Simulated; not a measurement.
CsBr (rocksalt): gap against strain (uniaxial along z, other directions held)

CsBr built on the rocksalt prototype, relaxed with r2SCAN, then strained (uniaxial along z, other directions held; changes of length per length, axes as in the cell below) with the atoms relaxed again within the symmetry that is left. Space group Fm-3m (No. 225), cubic; a = 7.314 Å in the conventional setting, 48.91 Å³ an atom. Around Cs lie 6 Br at 3.66 Å; around Br lie 6 Cs at 3.66 Å. No spin polarisation and no zero-point or thermal motion; the cell was built from a prototype and may be hypothetical.

```xyz
2
Lattice="0.0000 3.6570 3.6570 3.6570 0.0000 3.6570 3.6570 3.6570 0.0000" Properties=species:S:1:pos:R:3 pbc="T T T"
Cs    0.0000    0.0000    0.0000
Br    3.6570    3.6570    3.6570
```

Gaps are the least over each mesh (PBE 6×6×6, r2SCAN 6×6×6, HSE06 4×4×4 when unstrained) and the special points, which keep their unstrained names; stress is the change from the unstrained cell, compression positive.

```
strain (%)  gap, PBE (eV)  gap, r2SCAN (eV)  gap, HSE06 (eV)  edges, HSE06  stress along the strain, r2SCAN (GPa)  energy rise, r2SCAN (meV/atom)
     -3.67          4.385             4.940            5.508             Γ                                  +1.42                             7.4
     -0.76          4.359             4.918            5.479             Γ                                  +0.24                             0.3
       0.0          4.349             4.908            5.468             Γ                                   0.00                             0.0
      +1.5          4.304             4.862            5.419             Γ                                  -0.39                             0.9
     +2.38          4.278             4.835            5.392             Γ                                  -0.59                             2.2
```

Between zero and the nearest strains the slope of the HSE06 gap against strain is -0.015 eV per percent for negative and -0.032 for positive strain.

Spin-orbit coupling is left out.

The meshes of the hybrids are coarse, so their gaps aren't converged to the digits shown.

Wall time of the runs with 2 atoms in the input: PBE single point (5 runs), 1.1 to 5 s each; r2SCAN single point (5 runs), 2.9 to 10 s each; HSE06 single point (5 runs), 30 s to 4 min each. They ran on 2 to 4 threads (processor not recorded). Launch command of the longest: `dft run input.yaml --threads 2 --pin off --max-ram 2211MiB --backend cpu --events-out ev --progress --plain --runs-dir out`. The times give a sense of scale, and aren't a controlled comparison. The program was a development build.
